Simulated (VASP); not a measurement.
# MgSe in VASP: one cell, several levels of theory, part 2 of 2

The system is MgSe, a lower-symmetry cell derived from the zincblende prototype, a generated structure that needn't be the ground state.

VASP 6.6.1, plane waves, PAW. The steps go on from the part before.

### Step 3. r2SCAN at this geometry

INCAR

```
ENCUT = 520.000000
SIGMA = 0.010000
EDIFF = 1.00e-07
ALGO = Normal
METAGGA = R2SCAN
PREC = Accurate
IBRION = -1
ISIF = 2
ISMEAR = 0
NBANDS = 11
NELM = 120
NSW = 0
LASPH = .TRUE.
LCHARG = .FALSE.
LWAVE = .FALSE.
LREAL = .FALSE.
```

KPOINTS

```
KPOINTS created by Atomic Simulation Environment
0
Gamma
8 8 8
0 0 0
```

KPOINTS_OPT

```
special points
6
Reciprocal
0.0000000000 0.0000000000 0.0000000000 1
-0.5000000000 -0.5000000000 0.0000000000 1
-0.3750000000 -0.3750000000 0.2500000000 1
-0.3750000000 0.0000000000 0.3750000000 1
0.0000000000 0.0000000000 0.5000000000 1
-0.5000000000 -0.2500000000 0.2500000000 1
```

POSCAR

```
Mg Se
 1.0000000000000000
     0.0000000000000000    2.9438060713000000    3.0133381735999998
     2.9438060713000000    0.0000000000000000    3.0133381735999998
     2.9438060713000000    2.9438060713000000    0.0000000000000000
 Mg  Se
   1   1
Cartesian
  0.0000000000000000  0.0000000000000000  0.0000000000000000
  1.4719030356500000  1.4719030356500000  1.5066690867999999
```

Started as:

```console
> mpirun -np 1 vasp_std
```

Standard output, without the iteration lines:

```text
POSCAR found type information on POSCAR MgSe
 POSCAR found :  2 types and       2 ions
 -----------------------------------------------------------------------------
|                                                                             |
|                                                                             |
|     You enforced a specific xc type in the INCAR file but a different       |
|     I HOPE YOU KNOW WHAT YOU ARE DOING!                                     |
|                                                                             |
 -----------------------------------------------------------------------------

 LDA part: xc-table for (None), standard interpolation
 POSCAR, INCAR and KPOINTS ok, starting setup
 FFT: planning ... GRIDC
 FFT: planning ... GRID_SOFT
 FFT: planning ... GRID
 WAVECAR not read
 entering main loop
 Start KPOINTS_OPT (optional k-point list driver)
k-point batch [1-6\6]
```

OSZICAR:

```text
N       E                     dE             d eps       ncg     rms          rms(c)
DAV:   1     0.961223533656E+01    0.96122E+01   -0.33021E+03  1322   0.574E+02
DAV:   2    -0.210827375457E+02   -0.30695E+02   -0.29553E+02  1565   0.977E+01
DAV:   3    -0.228619943253E+02   -0.17793E+01   -0.17771E+01  1604   0.254E+01
DAV:   4    -0.228734569559E+02   -0.11463E-01   -0.11462E-01  1512   0.243E+00
DAV:   5    -0.228735628116E+02   -0.10586E-03   -0.10585E-03  1581   0.227E-01    0.336E+00
DAV:   6    -0.213825993674E+02    0.14910E+01   -0.99525E-01  1367   0.466E+00    0.232E+00
DAV:   7    -0.213870370040E+02   -0.44376E-02   -0.26857E-01  1454   0.231E+00    0.111E+00
DAV:   8    -0.213968128344E+02   -0.97758E-02   -0.10136E-02  1552   0.694E-01    0.124E-01
DAV:   9    -0.213969850608E+02   -0.17223E-03   -0.10879E-03  1532   0.145E-01    0.765E-02
DAV:  10    -0.213970827132E+02   -0.97652E-04   -0.13311E-04  1481   0.942E-02    0.271E-02
DAV:  11    -0.213970840096E+02   -0.12963E-05   -0.31615E-06  1563   0.114E-02    0.396E-03
DAV:  12    -0.213970839618E+02    0.47793E-07   -0.30795E-07  1514   0.303E-03
   1 F= -.21397084E+02 E0= -.21397084E+02  d E =-.142845E-29
       N       E                     dE             ncg
DAV:   1     0.114310953101E+04   -0.12839E+04      132
DAV:   2     0.959883416280E+03   -0.18323E+03      158
DAV:   3     0.947971168056E+03   -0.11912E+02      168
DAV:   4     0.947880755047E+03   -0.90413E-01      167
DAV:   5     0.947880129951E+03   -0.62510E-03      162
DAV:   6     0.947880119778E+03   -0.10173E-04      172
DAV:   7     0.947880119581E+03   -0.19624E-06      159
DAV:   8     0.947880119578E+03   -0.38266E-08      154
```

OUTCAR, selected sections:

```text
k-points           NKPTS =     59   k-points in BZ     NKDIM =     59   number of bands    NBANDS=     11

   NELECT =       8.0000    total number of electrons

   dimension x,y,z NGX =    32 NGY =   32 NGZ =   32
   dimension x,y,z NGXF=    64 NGYF=   64 NGZF=   64

  energy-cutoff  :      520.00
  volume of cell :       52.23
      direct lattice vectors                 reciprocal lattice vectors
     0.000000000  2.943806071  3.013338174    -0.169848145  0.169848145  0.165928937
     2.943806071  0.000000000  3.013338174     0.169848145 -0.169848145  0.165928937
     2.943806071  2.943806071  0.000000000     0.169848145  0.169848145 -0.165928937

 k-points in reciprocal lattice and weights: KPOINTS created by Atomic Simulation Env
   0.00000000  0.00000000  0.00000000       0.002
   0.12500000  0.00000000  0.00000000       0.016
   0.25000000  0.00000000  0.00000000       0.016
   0.37500000 -0.00000000  0.00000000       0.016
   0.50000000  0.00000000  0.00000000       0.008
   0.12500000  0.12500000  0.00000000       0.004
   0.25000000  0.12500000  0.00000000       0.016
   0.37500000  0.12500000  0.00000000       0.016
[... 51 more k-points ...]

 E-fermi :   0.4979

 k-point     1 :       0.0000    0.0000    0.0000
  band No.  band energies     occupation
      1     -11.6255      2.00000
      2       0.3519      2.00000
      3       0.4218      2.00000
      4       0.4218      2.00000
      5       3.7459      0.00000
      6       8.1790      0.00000
      7       8.1865      0.00000
      8       8.1865      0.00000
      9      11.1380      0.00000
     10      11.5516      0.00000
     11      13.0704      0.00000

 k-point     2 :       0.1250    0.0000    0.0000
  band No.  band energies     occupation
      1     -11.5488      2.00000
      2      -0.3359      2.00000
      3       0.3086      2.00000
      4       0.3677      2.00000
      5       4.4517      0.00000
      6       8.0195      0.00000
      7       8.3571      0.00000
      8       8.3777      0.00000
      9      10.6430      0.00000
     10      10.9572      0.00000
     11      12.9187      0.00000

 k-point     3 :       0.2500    0.0000    0.0000
  band No.  band energies     occupation
      1     -11.3518      2.00000
      2      -1.5510      2.00000
      3       0.1564      2.00000
      4       0.2459      2.00000
      5       5.2657      0.00000
      6       8.2004      0.00000
      7       8.4015      0.00000
      8       8.5006      0.00000
      9      10.7771      0.00000
     10      10.8527      0.00000
     11      12.0818      0.00000

 k-point     4 :       0.3750   -0.0000    0.0000
  band No.  band energies     occupation
      1     -11.1350      2.00000
      2      -2.4848      2.00000
      3       0.0183      2.00000
      4       0.1344      2.00000
      5       5.3646      0.00000
      6       7.9951      0.00000
      7       8.1995      0.00000
      8       8.9990      0.00000
      9      12.0465      0.00000
     10      12.0959      0.00000
     11      12.2961      0.00000

 k-point     5 :       0.5000    0.0000    0.0000
  band No.  band energies     occupation
      1     -11.0380      2.00000
      2      -2.8328      2.00000
      3      -0.0356      2.00000
      4       0.0909      2.00000
      5       5.3165      0.00000
      6       7.8356      0.00000
      7       8.0379      0.00000
      8       9.2290      0.00000
      9      12.9264      0.00000
     10      13.8128      0.00000
     11      14.0286      0.00000

 k-point     6 :       0.1250    0.1250    0.0000
  band No.  band energies     occupation
      1     -11.5265      2.00000
      2      -0.3710      2.00000
      3       0.2311      2.00000
      4       0.2311      2.00000
      5       4.6847      0.00000
      6       7.6223      0.00000
      7       8.6553      0.00000
      8       8.6553      0.00000
      9       9.5494      0.00000
     10      11.8072      0.00000
     11      13.9785      0.00000

 k-point     7 :       0.2500    0.1250    0.0000
  band No.  band energies     occupation
      1     -11.3719      2.00000
      2      -1.2532      2.00000
      3       0.0517      2.00000
      4       0.0595      2.00000
      5       5.5106      0.00000
      6       7.4078      0.00000
      7       8.3400      0.00000
      8       9.0302      0.00000
      9       9.8242      0.00000
     10      11.8245      0.00000
     11      13.4024      0.00000

 k-point     8 :       0.3750    0.1250    0.0000
  band No.  band energies     occupation
      1     -11.1594      2.00000
      2      -2.1743      2.00000
      3      -0.2097      2.00000
      4      -0.0465      2.00000
      5       5.8537      0.00000
      6       7.3831      0.00000
      7       8.5237      0.00000
      8       8.8497      0.00000
      9      11.1586      0.00000
     10      12.7421      0.00000
     11      12.9373      0.00000

 k-point     9 :       0.5000    0.1250    0.0000
  band No.  band energies     occupation
      1     -11.0153      2.00000
      2      -2.6792      2.00000
      3      -0.4384      2.00000
      4      -0.0368      2.00000
      5       5.8861      0.00000
      6       7.1689      0.00000
      7       8.5016      0.00000
      8       9.5290      0.00000
      9      12.1465      0.00000
     10      13.7101      0.00000
     11      13.7966      0.00000

 k-point    10 :      -0.3750    0.1250    0.0000
  band No.  band energies     occupation
      1     -11.0435      2.00000
      2      -2.5764      2.00000
      3      -0.5194      2.00000
      4       0.0819      2.00000
      5       5.9554      0.00000
      6       7.3504      0.00000
      7       8.4065      0.00000
      8       9.2918      0.00000
      9      11.7414      0.00000
     10      12.6671      0.00000
     11      14.1270      0.00000

 k-point    11 :      -0.2500    0.1250    0.0000
  band No.  band energies     occupation
      1     -11.2223      2.00000
      2      -1.9129      2.00000
      3      -0.4015      2.00000
      4       0.2514      2.00000
      5       5.9368      0.00000
      6       7.7943      0.00000
      7       8.3077      0.00000
      8       8.6045      0.00000
      9      10.2220      0.00000
     10      12.4296      0.00000
     11      13.0980      0.00000

 k-point    12 :      -0.1250    0.1250    0.0000
  band No.  band energies     occupation
      1     -11.4290      2.00000
      2      -0.9901      2.00000
      3      -0.0770      2.00000
      4       0.3753      2.00000
      5       5.2476      0.00000
      6       7.7035      0.00000
      7       8.5615      0.00000
      8       8.5906      0.00000
      9       9.9984      0.00000
     10      11.2472      0.00000
     11      13.4312      0.00000

 k-point    13 :       0.2500    0.2500    0.0000
  band No.  band energies     occupation
      1     -11.2727      2.00000
      2      -1.4911      2.00000
      3      -0.1734      2.00000
      4      -0.1734      2.00000
      5       5.5318      0.00000
      6       6.8013      0.00000
      7       8.6803      0.00000
      8       9.8662      0.00000
      9       9.8662      0.00000
     10      12.5687      0.00000
     11      15.5815      0.00000

 k-point    14 :       0.3750    0.2500    0.0000
  band No.  band energies     occupation
      1     -11.1025      2.00000
      2      -2.0392      2.00000
      3      -0.5141      2.00000
      4      -0.3199      2.00000
      5       5.4627      0.00000
      6       6.8740      0.00000
      7       8.7014      0.00000
      8      10.1458      0.00000
      9      11.2418      0.00000
     10      13.3905      0.00000
     11      14.8002      0.00000

 k-point    15 :       0.5000    0.2500    0.0000
  band No.  band energies     occupation
      1     -10.9577      2.00000
      2      -2.3829      2.00000
      3      -1.0309      2.00000
      4      -0.3143      2.00000
      5       5.6105      0.00000
      6       7.5001      0.00000
      7       8.8727      0.00000
      8       9.7611      0.00000
      9      12.0194      0.00000
     10      13.9382      0.00000
     11      14.9621      0.00000

 k-point    16 :      -0.3750    0.2500    0.0000
  band No.  band energies     occupation
      1     -10.9345      2.00000
      2      -2.3622      2.00000
      3      -1.3606      2.00000
      4      -0.1598      2.00000
      5       6.0325      0.00000
      6       7.6541      0.00000
      7       9.3245      0.00000
      8       9.3773      0.00000
      9      11.6797      0.00000
     10      11.8144      0.00000
     11      14.7843      0.00000

[... the tables of k-points 17 to 59 left out ...]

  Total        0.0958994      0.0958994     -0.0671403      0.0000000      0.0000000     -0.0000000
  in kB        2.9419150      2.9419150     -2.0596707      0.0000000      0.0000000     -0.0000000
  external PRESSURE =       1.2747198 kB  Pullay stress =       0.0000000 kB

 POSITION                                       TOTAL-FORCE (eV/Angst)
 -----------------------------------------------------------------------------------
      0.00000      0.00000      0.00000        -0.000000     -0.000000     -0.000000
      1.47190      1.47190      1.50667         0.000000      0.000000      0.000000
 -----------------------------------------------------------------------------------
    total drift:                                0.000004      0.000004      0.000004

  FREE ENERGIE OF THE ION-ELECTRON SYSTEM (eV)
  ---------------------------------------------------
  free  energy   TOTEN  =       -21.3970839618 eV

  energy  without entropy=      -21.3970839618  energy(sigma->0) =      -21.39708396
```

Hardware: 1 MPI rank of Intel Xeon Platinum 8488C, shared host.

The levels at the points of KPOINTS_OPT are read from vasprun.xml.

Band energies at the special points (eV, zero at the top of v, the last band that the electrons fill by count):

```
point    v−1      v     c   c+1
    Γ   0.00   0.00  3.32  7.76
    X  -1.07  -1.07  3.90  5.61
    U  -1.97  -0.84  4.85  7.13
    K  -1.99  -0.96  4.75  6.93
    L  -0.46  -0.33  4.89  7.41
    W  -1.93  -1.43  5.69  7.91
```

The r2SCAN gap is 3.32 eV, direct at Γ. The pressure is 0.13 GPa; the forces vanish within 0.01 eV/Å.

### Step 4. Results

The summary covers parts 1 to 2.

| level | gap (eV) | pressure (GPa) | unnamed code: gap (eV) | unnamed code: pressure (GPa) |
| --- | --- | --- | --- | --- |
| PBE | 2.64 | 1.43 | 2.65 | 1.47 |
| r2SCAN | 3.32 | 0.13 | 3.34 | 0.33 |

**Reading.** The gap runs from 2.64 eV (PBE) to 3.32 eV (r2SCAN). At this one volume the pressure spans 0.1 GPa (r2SCAN) to 1.4 GPa (PBE): PBE wants the largest cell and r2SCAN the smallest. The two programs agree on the gap within 0.03 eV, far less than the spread between functionals. Each program uses its own PAW datasets and cutoff. VASP's cell holds 8 valence electrons and the unnamed code's 26.

Wall-clock times with 2 atoms in the input: PBE single point, 21 s; r2SCAN single point, 65 s. They ran on one MPI rank of Intel Xeon Platinum 8488C. This isn't a like-for-like benchmark. The machines were shared with other jobs, which can slow a run.
